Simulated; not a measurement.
Input

```yaml
crystal:
  lattice:
    - [-1.6703412711, 1.6703412711, 1.6703412711]
    - [1.6703412711, -1.6703412711, 1.6703412711]
    - [1.6703412711, 1.6703412711, -1.6703412711]
  atoms:
    - { symbol: Ta, position: [0.0, 0.0, 0.0] }
hamiltonian:
  xc: rpbe
  pseudopotentials:
    kind: paw_fr
    paw:
      Ta: "pseudopotentials/Ta.paw"
basis:
  ecutwfc: 420
  fft_grid_basis: typed
kpoints:
  mp_grid: { grid: [13, 13, 13], shift: [0, 0, 0] }
magnetization:
  noncollinear: true
  spin_orbit: true
scf:
  occupations: { method: fermi_dirac, width: 0.1 }
```

Terminal output

```
Engine: dft, x86_64-unknown-linux-gnu
Pseudopotentials: kind: paw_fr
Pseudopotential: Ta, paw_fr, valence charge 13, recommended cutoff 420 eV (normal) 
Functional definition: RPBE
  parameter kappa = 0.804
  parameter beta = 0.06672455060314922
  exchange = rpbe_x(kappa = kappa, mu = beta*pi^2/3)
  correlation = pbe_c(beta = beta)
non-collinear run that drives no moment, with spin-orbit: no starting moment large enough to seed its density (crystal.atoms[].spin), no starting occupations that ask for one, no magnetisation constraint and no magnetic field, so the semilocal B_xc is pinned to zero
Crystal: 1 atoms, lattice volume = 18.641 Å³
Basis set: ecut = 420 eV, 369 PW (Γ)
Bands: 22, of which v1, the nominal top of the filled ones, is band 13 counted from 1 (12 counted from 0)
Symmetry: 48 space group operations + 48 with time reversal
Magnetic group: BNS 229.141 (UNI 1643), of the structure as read, at distance tolerance 2.7e-5 Å
k-points: 84 of 2197
Projection manifold: j_resolved (fully-relativistic pseudo-atomic orbitals)
Non-local potential: Ta, projectors of the file, l = 0: 3, l = 1: 4, l = 2: 4, l = 3: 2
PAW form: soft (Blöchl's): semilocal exchange-correlation on the pseudo side does not see the compensation charge
PAW frozen core: Ta, regenerated for the run's functional, and the local potential with it (the file was generated under x = pbe(κ = 0.804, μ = 0.2195149727645171), c = pbe(β = 0.06672455060314922))
PAW one-centre angular grid: Ta, 590 points (default); XC on 64 Gauss nodes
Initial density: superposition of atomic densities (chi_scale 0.1, normalization cell)
Initial wavefunctions: pseudopotential atomic-orbital guess
Functional: x = rpbe, c = pbe(β = 0.06672455060314922)
SCF iter   1: F=—  HF=-9967.444623 eV  |F-HF|=—  |Δ(HF+E_count)|=         —  Δρ=4.21e-2  dr2=3.22e-1  dr2_m=0.00e0 (ungated)  ethr=3.10e-3  |M|=0.00e0 ∫|m|=0.00e0 μB  |m|>n=0.0e0 m-floor=0.0e0 τ_xc=0.0e0  β_m=0.30  ⟨swp⟩=6.5  Hψ=4784  notcnv=0
SCF iter   2: F=—  HF=-9967.368659 eV  |F-HF|=—  |Δ(HF+E_count)|=   7.60e-2  Δρ=2.60e-2  dr2=9.94e-2  dr2_m=0.00e0 (ungated)  ethr=2.47e-3  |M|=0.00e0 ∫|m|=0.00e0 μB  |m|>n=0.0e0 m-floor=0.0e0 τ_xc=0.0e0  β_m=0.50  ⟨swp⟩=2.0  Hψ=1502  notcnv=0  defer=178
SCF iter   3: F=—  HF=-9967.352819 eV  |F-HF|=—  |Δ(HF+E_count)|=   1.58e-2  Δρ=5.72e-3  dr2=2.16e-3  dr2_m=0.00e0 (ungated)  ethr=7.65e-4  |M|=0.00e0 ∫|m|=0.00e0 μB  |m|>n=0.0e0 m-floor=0.0e0 τ_xc=0.0e0  β_m=0.67  ⟨swp⟩=2.7  Hψ=1527  notcnv=0  defer=204
SCF iter   4: F=—  HF=-9967.354009 eV  |F-HF|=—  |Δ(HF+E_count)|=   1.19e-3  Δρ=3.20e-4  dr2=7.54e-6  dr2_m=0.00e0 (ungated)  ethr=1.66e-5  |M|=0.00e0 ∫|m|=0.00e0 μB  |m|>n=0.0e0 m-floor=0.0e0 τ_xc=0.0e0  β_m=0.70  ⟨swp⟩=2.0  Hψ=1231  notcnv=0  defer=204
SCF iter   5: F=—  HF=-9967.354015 eV  |F-HF|=—  |Δ(HF+E_count)|=   5.19e-6  Δρ=6.06e-5  dr2=1.36e-7  dr2_m=0.00e0 (ungated)  ethr=5.80e-8  |M|=0.00e0 ∫|m|=0.00e0 μB  |m|>n=0.0e0 m-floor=0.0e0 τ_xc=0.0e0  β_m=0.85  ⟨swp⟩=2.5  Hψ=1328  notcnv=0  defer=204
SCF iter   6: F=-9967.354015 eV  HF=-9967.354015 eV  |F-HF|=4.20e-10  |Δ(HF+E_count)|=   1.73e-7  Δρ=3.68e-6  dr2=1.07e-9  dr2_m=0.00e0 (ungated)  ethr=7.69e-10  |M|=0.00e0 ∫|m|=0.00e0 μB  |m|>n=0.0e0 m-floor=0.0e0 τ_xc=0.0e0  ⟨swp⟩=2.1  Hψ=1811  notcnv=0
SCF 1 converged in 6 iterations: F = -9967.354015 eV  dr2 = 1.07e-9
SCF converged after 6 iterations
Magnetization: |M| = 0.0000 μB,  M = (+0.0000, +0.0000, +0.0000) μB
Absolute magnetization: 0.0000 μB (∫|m|)
  site 0: m = (+0.0000, +0.0000, +0.0000) μB, |m| = 0.0000 μB  (R = 1.19 Å)
Free energy (F): -9967.354015 eV
Harris-Foulkes:  -9967.354015 eV  (|F-HF|=4.20e-10)
Internal energy: -9967.308458 eV  (E = F + TS)
E sigma→0 (E₀):  -9967.331236 eV
Entropy (-TS):   -0.045557 eV (-45.557 meV/atom)
Fermi energy:    17.995847 eV
--- Per-component energies (eV) ---
  E_band       = -114.612669
  E_kinetic    = 364.864594
  E_local      = -566.400302  (includes V_loc(G=0)·N_el)
  E_nonlocal   = 10.325398
  E_hartree    = 195.666687
  E_xc         = -218.088541
  E_vxc        = -203.217561  (∫ρ·V_xc dr)
  E_paw        = -8428.135392  (= ΣΔE_a)
  E_vpaw       = -111.518686  (= ΣTr[D̂ρ^β])
  E_aug_tail   = 0.000146  (compensation charges beyond the density's cutoff)
  E_ewald      = -1325.510636
  E_core_change = -0.030412  (= ΣΔE_core)
  E_smearing   = -0.045557  (= −TS)
  E_closure    = 0.000000  (closes the sum)
  Σ components = -9967.354015   (vs F -9967.354015, Δ=0.00e0)
```

Timing: the run behind this needed 3.9 s of wall time on one thread (processor not recorded). The program was a development build.
